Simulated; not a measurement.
# CrPdO2 (R-3m): equation of state

The task here is to estimate one member of a computed series from the others.

Program: an electronic-structure code. Level of theory: DFT PBE+U (U_eff = 3.7 eV on Cr 3d), scalar-relativistic, plane waves, PAW. These are calculated values, not measurements.

## The starting structure

The structure is trigonal, space group R-3m (No. 166). Conventional cell: a = 2.998 Å, b = 2.998 Å, c = 18.121 Å, α = 90.00°, β = 90.00°, γ = 120.00°. Cr (site symmetry -3m) has 6 O at 2.00 Å as nearest neighbours. Pd (site symmetry -3m) is surrounded by 2 O at 2.02 Å. O (site symmetry 3m) has 3 Cr at 2.00 Å and 1 Pd at 2.02 Å as nearest neighbours.

As a file:

```
CELL_PARAMETERS angstrom
1.49875 -0.86531 12.08052
0.00000 1.73061 12.08052
-1.49875 -0.86531 12.08052
ATOMIC_POSITIONS crystal
Cr 0.25000 0.25000 0.25000
Pd 0.00000 0.00000 0.00000
O 0.44435 0.44435 0.44435
O 0.05565 0.05565 0.05565
Cr 0.75000 0.75000 0.75000
Pd 0.50000 0.50000 0.50000
O 0.94435 0.94435 0.94435
O 0.55565 0.55565 0.55565
```

An earlier run at PBE+U (U_eff = 3.7 eV on Cr 3d) left this cell at 11.750 Å³/atom and 0.01 GPa (12×12×12 mesh). The large moments point both ways and cancel.

Volume factors to run: 0.980, 1.020, 0.960, 1.040.

Set-up of the first run:

input.yaml

```yaml
crystal:
  lattice:
    - [1.4886953017, -0.8594986332, 11.9994400835]
    - [0.0, 1.7189972664, 11.9994400835]
    - [-1.4886953017, -0.8594986332, 11.9994400835]
  atoms:
    - { symbol: Cr, position: [0.2499999453, 0.2499999453, 0.2499999453], spin: 2.75 }
    - { symbol: Pd, position: [1.52e-08, 1.52e-08, 1.52e-08], spin: 0.05 }
    - { symbol: O, position: [0.4443530243, 0.4443530243, 0.4443530243] }
    - { symbol: O, position: [0.0556469645, 0.0556469645, 0.0556469645] }
    - { symbol: Cr, position: [0.7500000159, 0.7500000159, 0.7500000159], spin: -2.75 }
    - { symbol: Pd, position: [0.5000000158, 0.5000000158, 0.5000000158], spin: -0.05 }
    - { symbol: O, position: [0.9443530391, 0.9443530391, 0.9443530391] }
    - { symbol: O, position: [0.5556469798, 0.5556469798, 0.5556469798] }
basis:
  ecutwfc: 420
  ecutrho_ratio: 4
kpoints:
  mp_grid: { grid: [12, 12, 12] }
hamiltonian:
  xc: pbe
  hubbard:
    sites:
      - { species: Cr, l: d, u_eff: 3.7, starting_ns: start.occupation_matrices }
    ns_hold: { iters: 6 }
scf:
  occupations: { method: gaussian, width: 0.05 }
  lower_state_search: "off"
output:
  forces: true
  stress: true
  eigenvalues: true
  populations: true
magnetization:
  spin_polarized: true
relax:
  f_tol: 0.01
  max_steps: 40
  cell: { stress_tol: 0.1, fix: [volume] }
```

start.occupation_matrices holds the open shells' occupation matrices from the neighbouring geometry.

Run with:

```
$ dft run input.yaml --threads 4 --pin off --max-ram 10240MiB --backend cpu --events-out ev --progress --plain --runs-dir out
```

Among the steps run: Volume × 0.980; Volume × 1.020; Volume × 0.960; At 1.040 of the relaxed volume.

One of the session's tables, all rows but one given; the rest of the session is left out.

```
volume (Å³/atom)  energy (meV/atom)  pressure (GPa)  moment of atom 1 (μB)
          11.280              10.07            7.13                   2.46
          11.515               2.42            3.38                   2.48
          11.750               0.00            0.01                   2.50
          11.985                  ?               ?                      ?
          12.220               8.71           -5.74                   2.53
```

Estimate the missing values for volume (Å³/atom) = 11.985.

Worked estimate for «energy (meV/atom)». A straight line through the neighbours (11.750, 0.00) and (12.220, 8.71) gives 0.00 + (8.71 − 0.00) × (11.985 − 11.750) / (12.220 − 11.750) = 4.35; a parabola fitted to 3 rows on both sides gives 2.10.

**Answer.** energy (meV/atom): 2.25; pressure (GPa): -3.03; moment of atom 1 (μB): 2.52. In «energy (meV/atom)» the line misses by +2.10 and the parabola by -0.15.

volume (Å³/atom), energy (meV/atom) and a bar:
```
    11.28       10.1 ##############################
    11.52        2.4 #######
    11.75        0.0 
    11.99        2.2 #######
    12.22        8.7 ##########################
```

To keep in mind: Warnings in the runs' records: filled band counts differ across k points, anti translation declined, saved state not lowest.

Timing: 5 of the runs behind this (inputs of 8 atoms) needed 4.5 to 4.8 min of wall time each (median 4.7 min), on 4 threads of Arm Neoverse V2. The hosts were shared, so the times are rough. The program was a development build.
